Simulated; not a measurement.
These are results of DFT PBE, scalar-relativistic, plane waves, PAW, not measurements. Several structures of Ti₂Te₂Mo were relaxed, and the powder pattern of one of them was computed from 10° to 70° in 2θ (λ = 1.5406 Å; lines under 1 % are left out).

Cu Kα1 powder pattern (kinematic, no thermal factors).
2θ (°) (relative intensity): 13.42 (27), 21.50 (18), 25.43 (45), 27.02 (21), 30.60 (47), 33.54 (49), 34.79 (32), 41.03 (18), 41.27 (100), 43.82 (53), 46.03 (4), 49.31 (4), 51.34 (13), 52.04 (8), 52.24 (14), 55.71 (4), 57.13 (15), 60.41 (13), 61.58 (20), 63.70 (17), 64.90 (1), 65.43 (1), 69.75 (3)

Question: Which structure gives it?
A.

Space group I4/mmm (No. 139). a = 3.461 Å, b = 3.461 Å, c = 18.712 Å, α = 90.00°, β = 90.00°, γ = 90.00°
```csv
atom,site,symmetry,x,y,z
Ti,4e,4mm,0.0000,0.0000,0.4233
Te,4e,4mm,0.5000,0.5000,0.3461
Mo,2a,4/mmm,0.0000,0.0000,0.0000
```

B.

Space group P-3m1 (No. 164). a = 3.260 Å, b = 3.260 Å, c = 12.467 Å, α = 90.00°, β = 90.00°, γ = 120.00°
```csv
atom,site,symmetry,x,y,z
Ti,2d,3m.,0.3333,0.6667,0.1534
Te,2d,3m.,0.6667,0.3333,0.3248
Mo,1a,-3m.,0.0000,0.0000,0.0000
```

C.

Space group P4mm (No. 99). a = 4.129 Å, b = 4.129 Å, c = 6.594 Å, α = 90.00°, β = 90.00°, γ = 90.00°
| atom | site | symmetry | x | y | z |
| --- | --- | --- | --- | --- | --- |
| Ti | 2c | 2mm. | 0.5000 | 0.0000 | 0.8701 |
| Te | 1b | 4mm | 0.5000 | 0.5000 | 0.5726 |
| Te | 1a | 4mm | 0.0000 | 0.0000 | 0.1758 |
| Mo | 1b | 4mm | 0.5000 | 0.5000 | 0.1286 |

Answer: C. Its strongest line, at 2θ = 41.27°, has d = λ/(2 sin θ) = 2.186 Å and is the (1 1 2) reflection of the conventional P4mm cell with a = 4.129 Å, c = 6.594 Å. The others have their strongest lines at 42.7° (A); 34.9° (B).

The cells needn't be stable.
